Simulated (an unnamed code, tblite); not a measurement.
## A script for HgBr$_{2}$ (GFN2-xTB)

These are simulated results from tblite 0.8.0, not measurements. The cell was built from a prototype and was relaxed with r2SCAN+rVV10 in plane waves (unnamed code). Not every such cell is a known phase. All runs are without spin polarisation.

Space group P6_3/mmc (No. 194), hexagonal; a = 3.876 Å, c = 13.311 Å in the conventional setting, 28.86 Å³ an atom. Hg is surrounded by 6 Br at 2.85 Å; Br is surrounded by 3 Hg at 2.85 Å.

tblite solves periodic systems at the zone centre alone, so the script builds a cluster of 3×3×1 conventional cells (54 atoms), which folds in a coarse mesh of k points.

run.py reads:

```python
import json
from ase import Atoms
from ase.build import make_supercell
from ase.units import Bohr, GPa, Hartree
from tblite.interface import Calculator

atoms = Atoms(['Hg', 'Hg', 'Br', 'Br', 'Br', 'Br'],
              cell=[[3.87566397, 0.0, 0.0], [-1.93783198, 3.35642345, 0.0], [0.0, 0.0, 13.31092393]],
              scaled_positions=[[0.333333333, 0.666666667, 0.25], [0.666666667, 0.333333333, 0.75], [0.666666667, 0.333333333, 0.382492526], [0.666666667, 0.333333333, 0.117507474], [0.333333333, 0.666666667, 0.882492526], [0.333333333, 0.666666667, 0.617507474]],
              pbc=True)
cluster = make_supercell(atoms, [[3, 0, 0], [0, 3, 0], [0, 0, 1]])
calc = Calculator('GFN2-xTB', cluster.numbers, cluster.positions / Bohr, lattice=cluster.cell[:] / Bohr, periodic=cluster.pbc)
calc.set('temperature', 0.02 / Hartree)
calc.set('max-iter', 150)
res = calc.singlepoint()
levels = res.get('orbital-energies') * Hartree
nv = round(res.get('orbital-occupations').sum() / 2)
cells = len(cluster) // len(atoms)
out = {'energy_per_cell': res.get('energy') * Hartree / cells, 'homo': levels[nv - 1], 'lumo': levels[nv],
       'stress': (-res.get('virial') * Hartree / cluster.get_volume() / GPa).tolist(), 'charges': res.get('charges')[:len(atoms)].tolist(), 'electrons': 2 * nv / cells}
json.dump(out, open('results.json', 'w'))
for key, value in out.items():
    print(key, value)
```

Command: `python run.py`.

What it printed:

```
------------------------------------------------------------
  cycle        total energy    energy error   density error
------------------------------------------------------------
      1     -160.2344637512  -1.6034762E+02   4.9144349E-01
      2     -162.8374910752  -2.6030273E+00   4.3517738E-01
      3     -162.8618523673  -2.4361292E-02   3.2957887E-01
      4     -162.8779915657  -1.6139198E-02   2.9071367E-02
      5     -162.8809615538  -2.9699881E-03   7.1967620E-03
      6     -162.8809752386  -1.3684853E-05   1.5381912E-03
      7     -162.8809782788  -3.0402045E-06   3.8177346E-04
      8     -162.8809763436   1.9352716E-06   2.0864242E-04
      9     -162.8809791248  -2.7812146E-06   8.6365338E-05
     10     -162.8809792188  -9.4047721E-08   1.8664743E-05
------------------------------------------------------------

energy_per_cell -492.46857795006105
homo -10.589728401156881
lumo -7.482872819300504
stress [[4.652716526285286, -0.00018925085009253488, 1.5836353848748715e-06], [-0.00018925085009256082, 4.652498093784754, -9.143124552194542e-07], [1.583635384901159e-06, -9.143124552551559e-07, 1.3742231069936859]]
charges [0.3149293840494756, 0.31492938404946125, -0.1574632745675805, -0.15746745019922004, -0.1574674501992231, -0.15746327456755785]
electrons 32.0
```

The cycle table is in hartree for the whole cluster, and the lines after it are in eV (the energy for one cell). The printed stress is in GPa and positive in compression, and the pressure is its mean diagonal.

GFN2-xTB gives a gap of 3.11 eV. On the same cell, plane-wave PBE (unnamed code, 12×12×2 k points and the special points) gives a gap of 1.14 eV and r2SCAN a gap of 1.50 eV; on shared hosts these took about 14 and 31 core-seconds on the 6-atom cell. Spin-orbit coupling, left out in all these runs, can cut or reorder the gap by tenths of an eV, up to about 1 eV with Pb or Bi. xTB was fitted to molecules, so gaps, charges and pressures of solids can be far off, and the gap also depends on the size of the cluster.

The same script was run on cells scaled at fixed shape and fractional coordinates:

| volume (Å³/atom) | energy (meV/atom) | pressure (GPa, positive in compression) | gap (eV) |
| --- | --- | --- | --- |
| 25.40 | 117.9 | 7.71 | 3.92 |
| 27.13 | 47.8 | 5.35 | 3.49 |
| 28.86 | 0.0 | 3.56 | 3.11 |
| 30.59 | -30.8 | 2.17 | 2.77 |
| 32.32 | -48.1 | 1.06 | 2.47 |

The minimum lies beyond the largest of these volumes.

xTB was fitted mostly to molecules, and a small cluster samples few k points, so gaps, pressures and kinks along a curve can be far from a solid's.

Spin-orbit coupling is left out; in compounds of Pb, Bi, Tl or Hg it can lower a gap by up to about 1 eV, split its edges or invert the bands.
